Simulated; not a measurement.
**CaClBr (Janus 1T monolayer): the band gap by level of theory**

All numbers come from a PAW code. Simulation only: non-magnetic, and no claim that this is the phase found in nature.

Structure: CaClBr (Janus 1T monolayer), at its r2SCAN minimum. The sheet's in-plane cell has a = 4.174 Å, b = 4.174 Å (γ = 120.0°), and its outermost atoms lie 2.96 Å apart along the normal. Ca is surrounded by 3 Cl at 2.77 Å and 3 Br at 2.89 Å; Cl is surrounded by 3 Ca at 2.77 Å; Br is surrounded by 3 Ca at 2.89 Å.

```xyz
3
Lattice="4.1736 0.0000 0.0000 -2.0868 3.6144 0.0000 0.0000 0.0000 30.4298" Properties=species:S:1:pos:R:3 pbc="T T F"
Ca    0.0000    0.0000    9.0810
Cl    0.0000    2.4096   10.4378
Br    2.0868    1.2048    7.4812
```
Periodic in the plane only; c spans the vacuum.

Relaxed lattice by functional, symmetry kept:
```
functional  k mesh  a (Å)  thickness (Å)
       PBE   6×6×1  4.205           2.96
    r2SCAN   6×6×1  4.174           2.96
    PBEsol   6×6×1  4.126           2.94
       LDA   6×6×1  4.046           2.93
     HSE06   6×6×1  4.201           2.93
```

On this one geometry the levels give:

| level | k mesh | gap (eV) | kind | edges | least direct gap (eV) | rough cost |
| --- | --- | --- | --- | --- | --- | --- |
| LDA | 12×12×1 | 4.99 | indirect | Γ → M | 5.22 | 30 core-seconds |
| PBE | 12×12×1 | 5.21 | indirect | Γ → M | 5.51 | 30 core-seconds |
| PBE+SOC | 12×12×1 | 5.06 | indirect | Γ → M | 5.36 | 120 core-seconds |
| r2SCAN | 12×12×1 | 5.77 | indirect | Γ → M | 6.17 | 60 core-seconds |
| r2SCANh | 6×6×1 | 6.56 | indirect | Γ → M | 6.94 | 12 core-minutes |
| HSE06 | 6×6×1 | 6.64 | indirect | Γ → M | 6.72 | 8 core-minutes |
| HSE06+SOC | 6×6×1 | 6.48 | indirect | Γ → M | 6.55 | 30 core-minutes |
| PBE0 | 6×6×1 | 7.39 | indirect | Γ → M | 7.44 | 9 core-minutes |
| r2SCAN0 | 6×6×1 | 7.73 | indirect | Γ → M | 7.89 | 14 core-minutes |

PBE: smearing of 0.02 eV; the others have fixed occupations.
Wave cutoffs: 420 eV, 500 eV (r2SCAN, r2SCANh, r2SCAN0).
Costs come from shared machines and give only the order; PBE's includes the band path. The runs had 4 threads of AMD EPYC 7R43 64-Core Processor (Zen 3), with other jobs on the host.

HSE06 gives an indirect gap of 6.64 eV, from Γ to M; the least direct gap is 6.72 eV at Γ. Spin-orbit coupling changes the PBE gap by -0.152 eV, to 5.06 eV. Spin-orbit coupling changes the HSE06 gap by -0.165 eV, to 6.48 eV.

r2SCAN covers 39 % of the step from PBE to HSE06, while HSE06 needs about 8 times r2SCAN's rough cost (on a coarser mesh). Spin-orbit coupling moves the least or the direct gap by up to 0.16 eV, so it has to be included where a tenth of an eV counts. All these functionals give a gap of the same kind, indirect.

Only the levels marked +SOC include spin-orbit coupling.

For some runs the program warns that the potential is rough where the density is thin, which bears on empty states near the vacuum.
